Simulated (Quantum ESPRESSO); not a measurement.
# MgO (Periclase): modes at Γ and the response to a field, part 3 of 5

Aim: the zone-centre modes of MgO (Periclase).

Quantum ESPRESSO 7.5; DFT PBE, scalar-relativistic, plane waves, GBRV ultrasoft pseudopotentials.

So far. Step 5 (Linear response at Γ): The acoustic modes at Γ come out as far as 7.8 cm⁻¹ from zero, where they should vanish, a small numerical error; the Born charges miss their sum rule by 0.0020 e, which is good. Step 6 (Modes with the sum rule): The rule moves no optical mode by more than 0.1 cm⁻¹.

The database entry behind the starting cell differs from later determinations by our own check (about 0.1 % long), so it need not match the best structure at ambient conditions.

## 7. A frozen mode

The atoms are moved along one mode, by 0.015 Å at most in any Cartesian component, and the restoring forces give its frequency without the response code: a check of the response kernel of this functional.

frozen.in reads:

```
 &control
    calculation='scf',
    prefix='x',
    outdir='./tmp',
    pseudo_dir='./pseudo',
    tprnfor=.true.,
 /
 &system
    ibrav=0,
    nat=2,
    ntyp=2,
    ecutwfc=55.0,
    ecutrho=440.0,
    occupations='fixed',
    nbnd=10,
 /
 &electrons
    conv_thr=1.0d-11,
    mixing_beta=0.7,
    electron_maxstep=100,
 /
ATOMIC_SPECIES
 Mg     24.3050  Mg.upf
 O      15.9990  O.upf
CELL_PARAMETERS angstrom
    -2.127540829    0.000000000    2.127540829
     0.000000000    2.127540829    2.127540829
    -2.127540829    2.127540829    0.000000000
ATOMIC_POSITIONS crystal
 Mg     0.002320198  -0.002320198   0.002320198
 O      0.496474803   0.503525197   0.496474803
K_POINTS automatic
 12 12 12 0 0 0
```

Started as:

```
$ OMP_NUM_THREADS=1 mpirun -n 4 pw.x -nk 4 -in frozen.in > frozen.out
```

Log:

```text
[banner, memory and clock lines left out]
Program PWSCF v.7.5

     Message from routine setup:
     using ibrav=0 with symmetry is DISCOURAGED, use correct ibrav instead

     G-vector sticks info

     bravais-lattice index     =            0
     lattice parameter (alat)  =       5.6858  a.u.
     unit-cell volume          =     129.9751 (a.u.)^3
     number of atoms/cell      =            2
     number of atomic types    =            2
     number of electrons       =        16.00
     number of Kohn-Sham states=           10
     kinetic-energy cutoff     =      55.0000  Ry
     charge density cutoff     =     440.0000  Ry
     scf convergence threshold =      1.0E-11
     mixing beta               =       0.7000
     number of iterations used =            8  plain     mixing
     Exchange-correlation= SLA  PW   PBE  PBE
                           (   1   4   3   4   0   0   0)

     celldm(1)=   5.685802  celldm(2)=   0.000000  celldm(3)=   0.000000
     celldm(4)=   0.000000  celldm(5)=   0.000000  celldm(6)=   0.000000

     crystal axes: (cart. coord. in units of alat)
               a(1) = (  -0.707107   0.000000   0.707107 )
               a(2) = (   0.000000   0.707107   0.707107 )
               a(3) = (  -0.707107   0.707107   0.000000 )

     reciprocal axes: (cart. coord. in units 2 pi/alat)
               b(1) = ( -0.707107 -0.707107  0.707107 )
               b(2) = (  0.707107  0.707107  0.707107 )
               b(3) = ( -0.707107  0.707107 -0.707107 )

     PseudoPot. # 1 for Mg read from file:
     ./pseudo/Mg.upf
     Pseudo is Ultrasoft, Zval = 10.0
     Using radial grid of  821 points,  7 beta functions with:
                l(1) =   0
                l(2) =   0
                l(3) =   0
                l(4) =   1
                l(5) =   1
                l(6) =   2
                l(7) =   2
     Q(r) pseudized with  8 coefficients,  rinner =    1.200   1.200   1.200
                                                       1.200   1.200

     PseudoPot. # 2 for O  read from file:
     ./pseudo/O.upf
     Pseudo is Ultrasoft + core correction, Zval =  6.0
     Using radial grid of  737 points,  5 beta functions with:
                l(1) =   0
                l(2) =   0
                l(3) =   1
                l(4) =   1
                l(5) =   2
     Q(r) pseudized with  8 coefficients,  rinner =    0.900   0.900   0.900
                                                       0.900   0.900

     atomic species   valence    mass     pseudopotential
     Mg               10.00    24.30500     Mg( 1.00)
     O                 6.00    15.99900     O ( 1.00)

      8 Sym. Ops. (no inversion) found

   Cartesian axes

     site n.     atom                  positions (alat units)
         1        Mg     tau(   1) = (  -0.0032813  -0.0000000  -0.0000000  )
         2        O      tau(   2) = (  -0.7021214   0.7071068   0.7071068  )

     number of k points=   163

     Number of k-points >= 100: set verbosity='high' to print them.

     Dense  grid:    20179 G-vectors     FFT dimensions: (  40,  40,  40)

     Smooth grid:     7239 G-vectors     FFT dimensions: (  27,  27,  27)

     Check: negative core charge=   -0.000001

     Initial potential from superposition of free atoms

     starting charge      15.6998, renormalised to      16.0000
     Starting wfcs are    9 randomized atomic wfcs +    1 random wfcs

     per-process dynamical memory:    29.0 Mb

     Self-consistent Calculation

     iteration #  1     ecut=    55.00 Ry     beta= 0.70
     Davidson diagonalization with overlap
     ethr =  1.00E-02,  avg # of iterations =  4.3

     total energy              =    -157.71267421 Ry
     estimated scf accuracy    <       0.38002895 Ry

     iteration #  2     ecut=    55.00 Ry     beta= 0.70
     Davidson diagonalization with overlap
     ethr =  2.38E-03,  avg # of iterations =  2.5

     total energy              =    -157.80923443 Ry
     estimated scf accuracy    <       0.34130996 Ry

     iteration #  3     ecut=    55.00 Ry     beta= 0.70
     Davidson diagonalization with overlap
     ethr =  2.13E-03,  avg # of iterations =  2.0

     total energy              =    -157.87392978 Ry
     estimated scf accuracy    <       0.00201344 Ry

     iteration #  4     ecut=    55.00 Ry     beta= 0.70
     Davidson diagonalization with overlap
     ethr =  1.26E-05,  avg # of iterations =  2.8

     total energy              =    -157.87411824 Ry
     estimated scf accuracy    <       0.00015051 Ry

     iteration #  5     ecut=    55.00 Ry     beta= 0.70
     Davidson diagonalization with overlap
     ethr =  9.41E-07,  avg # of iterations =  2.3

     total energy              =    -157.87414466 Ry
     estimated scf accuracy    <       0.00000124 Ry

     iteration #  6     ecut=    55.00 Ry     beta= 0.70
     Davidson diagonalization with overlap
     ethr =  7.74E-09,  avg # of iterations =  2.0

     total energy              =    -157.87414499 Ry
     estimated scf accuracy    <       0.00000006 Ry

     iteration #  7     ecut=    55.00 Ry     beta= 0.70
     Davidson diagonalization with overlap
     ethr =  3.80E-10,  avg # of iterations =  2.0

     total energy              =    -157.87414501 Ry
     estimated scf accuracy    <          9.4E-10 Ry

     iteration #  8     ecut=    55.00 Ry     beta= 0.70
     Davidson diagonalization with overlap
     ethr =  5.87E-12,  avg # of iterations =  2.0

     total energy              =    -157.87414501 Ry
     estimated scf accuracy    <          1.7E-10 Ry

     iteration #  9     ecut=    55.00 Ry     beta= 0.70
     Davidson diagonalization with overlap
     ethr =  1.03E-12,  avg # of iterations =  2.0

     End of self-consistent calculation

     Number of k-points >= 100: set verbosity='high' to print the bands.

     highest occupied, lowest unoccupied level (ev):     7.4598   11.9363

!    total energy              =    -157.87414501 Ry
     estimated scf accuracy    <          2.4E-12 Ry

     The total energy is the sum of the following terms:
     one-electron contribution =     -88.40564977 Ry
     hartree contribution      =      48.79689552 Ry
     xc contribution           =     -24.46106941 Ry
     ewald contribution        =     -93.80432135 Ry

     convergence has been achieved in   9 iterations

     Forces acting on atoms (cartesian axes, Ry/au):

     atom    1 type  1   force =     0.00461436   -0.00000000    0.00000000
     atom    2 type  2   force =    -0.00461436    0.00000000   -0.00000000

     Total force =     0.006526     Total SCF correction =     0.000000

     XML data file, charge density, pseudopotentials, collected wavefunctions
```

It took 4.8 s on 4 MPI ranks of Intel Xeon Gold 6455B (Sapphire Rapids), shared host; 18 s of CPU time.

Numbers from this step:

| Item | Value |
| --- | --- |
| frequency from the forces | 366.7 cm⁻¹ |
| frequency from linear response | 365.9 cm⁻¹ |

The forces give 366.7 cm⁻¹ against 365.9 cm⁻¹ from linear response after the sum rule.

## 8. Modes along a direction of q (1 0 0)

A longitudinal polar mode sets up a macroscopic field that stiffens it; the term hangs on the direction from which q goes to zero.

dynmat.in reads:

```
 &input
    fildyn='g.dyn',
    asr='simple',
    fileig='dynmat.eig',
    q(1)=1.0,
    q(2)=0.0,
    q(3)=0.0,
 /
```

Started as:

```
$ dynmat.x -in dynmat.in > dynmat.out
```

Log:

```text
[banner, memory and clock lines left out]
Program DYNMAT v.7.5

     Reading Dynamical Matrix from file g.dyn
     ...Force constants read
     ...epsilon and Z* read

     Polarizability (A^3 units)
     multiply by 0.572628 for Clausius-Mossotti correction
         3.431693   -0.000000   -0.000000
        -0.000000    3.431693   -0.000000
         0.000000   -0.000000    3.431693

     IR activities are in (D/A)^2/amu units

# mode   [cm-1]    [THz]      IR
    1     -0.00   -0.0000    0.0000
    2      0.00    0.0000    0.0000
    3      0.00    0.0000    0.0000
    4    365.90   10.9695    9.5733
    5    365.90   10.9695    9.5733
    6    679.10   20.3590    9.5733
```

Wall time 0.66 s (1 thread).

Numbers from this step:

| Item | Value |
| --- | --- |
| highest mode moved by the LO-TO term | 679.1 cm⁻¹ |

Zone-centre frequencies as printed; negative means imaginary. Modes:

| mode | frequency (cm⁻¹) |
| --- | --- |
| 1 | 0 |
| 2 | 0 |
| 3 | 0 |
| 4 | 365.9 |
| 5 | 365.9 |
| 6 | 679.1 |

The field moves one mode, from 366 to 679 cm⁻¹; the others stay.

## 9. Self-consistent run for the response, volume × 0.94

Bonds stiffen under compression, so frequencies follow the volume; the atoms are not relaxed anew.

scf.in reads:

```
 &control
    calculation='scf',
    prefix='x',
    outdir='./tmp',
    pseudo_dir='./pseudo',
    tprnfor=.true.,
    tstress=.true.,
 /
 &system
    ibrav=0,
    nat=2,
    ntyp=2,
    ecutwfc=55.0,
    ecutrho=440.0,
    occupations='fixed',
    nbnd=10,
 /
 &electrons
    conv_thr=1.0d-12,
    mixing_beta=0.7,
    electron_maxstep=100,
 /
ATOMIC_SPECIES
 Mg     24.3050  Mg.upf
 O      15.9990  O.upf
CELL_PARAMETERS angstrom
    -2.084109442    0.000000000    2.084109442
     0.000000000    2.084109442    2.084109442
    -2.084109442    2.084109442    0.000000000
ATOMIC_POSITIONS crystal
 Mg     0.000000000   0.000000000   0.000000000
 O      0.500000000   0.500000000   0.500000000
K_POINTS automatic
 12 12 12 0 0 0
```

Started as:

```
$ OMP_NUM_THREADS=1 mpirun -n 4 pw.x -nk 4 -in scf.in > scf.out
```

Log:

```text
[banners, grids, parts of the stress and lines that vanish by symmetry left out]
[banner, memory and clock lines left out]
Program PWSCF v.7.5

[...]
kinetic-energy cutoff     =      55.0000  Ry
     charge density cutoff     =     440.0000  Ry
     scf convergence threshold =      1.0E-12
[...]
Exchange-correlation= SLA  PW   PBE  PBE
                           (   1   4   3   4   0   0   0)
[...]
48 Sym. Ops., with inversion, found
[...]
number of k points=    72
[...]
End of self-consistent calculation
[...]
highest occupied, lowest unoccupied level (ev):     8.2095   13.2891
!    total energy              =    -157.87158039 Ry
[...]
convergence has been achieved in  10 iterations
[...]
atom    1 type  1   force =     0.00000000    0.00000000    0.00000000
     atom    2 type  2   force =     0.00000000    0.00000000    0.00000000
     Total force =     0.000000     Total SCF correction =     0.000000
[...]
total   stress  (Ry/bohr**3)                   (kbar)     P=      103.82
[...]
XML data file, charge density, pseudopotentials, collected wavefunctions
```

Run time: 4.7 s. Hardware: 4 MPI ranks; 15 s of CPU time.

Numbers from this step:

```yaml
volume_per_atom: 9.052 Å³
pressure: 10.38 GPa
gap_on_the_k_mesh: 5.080 eV
```

(Continued in part 4 of 5.)

[Host names and launcher messages were left out of these logs when they were recorded.]

[Logs are printed without paths, hosts, clocks, repeated set-up lines and the standing remarks that a program may print on its own settings, such as how far it seeks lower states.]

[Hosts, paths, dates, database ids (printed as entryN), source tags and the programs' standing remarks are cut or masked in the printed files.]
